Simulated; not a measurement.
## Pressure against volume in Hf2S

The structure comes from a proposed guess, relaxed at this level; another structure or a mixture of phases may lie lower.

The calculation used DFT PBE, scalar-relativistic, plane waves, PAW. Cutoff 420 eV, Γ-centred 12×12×4 mesh (6-atom cell), Gaussian smearing of 0.10 eV, no spin polarisation.

```yaml
crystal:
  lattice:
    - [3.38783, 0.00000, 0.00000]
    - [-1.69392, 2.93395, 0.00000]
    - [0.00000, 0.00000, 11.80511]
  atoms:
    - { symbol: Hf, position: [0.33333, 0.66667, 0.39938] }
    - { symbol: Hf, position: [0.33333, 0.66667, 0.10062] }
    - { symbol: Hf, position: [0.66667, 0.33333, 0.89938] }
    - { symbol: Hf, position: [0.66667, 0.33333, 0.60062] }
    - { symbol: S, position: [0.00000, 0.00000, 0.25000] }
    - { symbol: S, position: [0.00000, 0.00000, 0.75000] }
```

The cell was set to several volumes, with shape and atoms relaxed at each where symmetry leaves them free. Pressure is positive in compression, and energies count from the lowest row. No row has a gap on its mesh.

```tsv
row	V (Å³/atom)	P (GPa)	ΔE (meV/atom)
1	17.210	21.27	140.7
2	17.796	?	?
3	18.383	9.09	31.7
4	18.970	4.21	7.5
5	19.557	0.00	0.0
6	20.143	-3.63	6.8
7	20.730	-6.73	25.9
8	21.512	-10.18	67.5
```

Task: Find B = −V·ΔP/ΔV from rows 4 and 6 and from rows 1 and 3, and from the two its slope B′ and its value B0 at zero pressure.

Result: Rows 4 and 6 give −(18.970 + 20.143)/2 × (-3.63 − (4.21))/(20.143 − 18.970) = 130.7 GPa at a mean pressure of 0.29 GPa. Rows 1 and 3 give −(17.210 + 18.383)/2 × (9.09 − (21.27))/(18.383 − 17.210) = 184.8 GPa at a mean pressure of 15.18 GPa. So B′ = (184.8 − 130.7)/(15.18 − (0.29)) = 3.63 and B0 = 130.7 − 3.63 × (0.29) = 129.6 GPa. A third-order Birch–Murnaghan fit to all the energies gives B0 = 129.6 GPa and B′ = 3.9.

Task: Estimate the pressure and energy of row 2.

Result: From row 5, V0 = 19.557 × (1 + (0.00)/129.6) = 19.557 Å³/atom. Murnaghan's form P = (B0/B′)·[(V0/V)^B′ − 1] gives (129.6/3.63) × [(19.557/17.796)^3.63 − 1] = 14.58 GPa; the computed pressure is 14.74 GPa, so the estimate is off by -0.16 GPa. The work of compression from row 3, with the mean of the two pressures, gives ΔE = 31.7 + (14.58 + 9.09)/2 × (18.383 − 17.796)/160.2 × 1000 = 75.1 meV/atom (1 eV/Å³ = 160.2 GPa); the computed value is 75.1 meV/atom.

These runs have no spin–orbit coupling, which can matter for Hf. All volumes keep the k mesh of the relaxed cell. A later test with randomly moved atoms came back to the same energy, though modes that don't fit the test's cell weren't probed.

Wall-clock times with 6 atoms in the input, where recorded: PBE cell relaxation (2 runs), 29 s to 2.9 min each; PBE fixed-volume relaxation (7 runs), 1.9 to 2.5 min each. They ran on one thread of Arm Neoverse V1. Launch command: `dft run input.yaml --threads 1 --pin off --max-ram 2560MiB --backend cpu --events-out ev --progress --plain --runs-dir out`. Each time covers all that its run computed. The hosts were shared, so the times are rough. The program was a development build.
